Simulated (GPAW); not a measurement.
The system is CuO.

```
Cu O
1.0
     2.55255    0.00000    0.00000
     0.00000    2.55255    0.00000
     0.00000    0.00000    2.55255
Cu O
1 1
Direct
  0.00000 0.00000 0.00000
  0.50000 0.50000 0.50000
```

Measurements of this composition are mostly on another form, of space group No. 15.

Program: GPAW 26.7.0. Alike in all runs: task single point; potentials or basis GPAW PAW data sets (gpaw-data 1.2.1), pw; cell as given; k mesh 7 × 7 × 7; cutoff (eV) 800; smearing gaussian 0.05 eV.

Order these runs on this cell by their pressure, lowest first.
A. level r2SCAN+U; spin collinear, ferromagnetic start; U Cu d U = 7 eV; fixed moment (μB) 4.0
B. level PBE+U; spin collinear, random start; U Cu d U = 6 eV
C. level r2SCAN+U; spin collinear, ferromagnetic start; U Cu d U = 4 eV

C (11.6 GPa), B (19.1 GPa), A (121.1 GPa).

Caveats: with this Cu data set, volumes or pressures lay over 1.5 % or 2 GPa off other programs in two to four cells of ten; the PAW data sets were made with another functional, which shifts forces and pressure a little (some runs); the pressure on the cell as given is tens of GPa (some runs); the total moment is fixed, so each spin has its own Fermi level (some runs); a cell with one magnetic atom can't hold antiferromagnetic order, which such compounds often take (some runs).

Wall time of the runs with 2 atoms in the input: PBE+U single point, 23 s; r2SCAN+U single point (2 runs), 43 to 55 s each. They ran on one thread of Intel Xeon Platinum 8375C (Ice Lake). The times give a sense of scale, and aren't a controlled comparison. The hosts were shared with other jobs, which can slow a run.
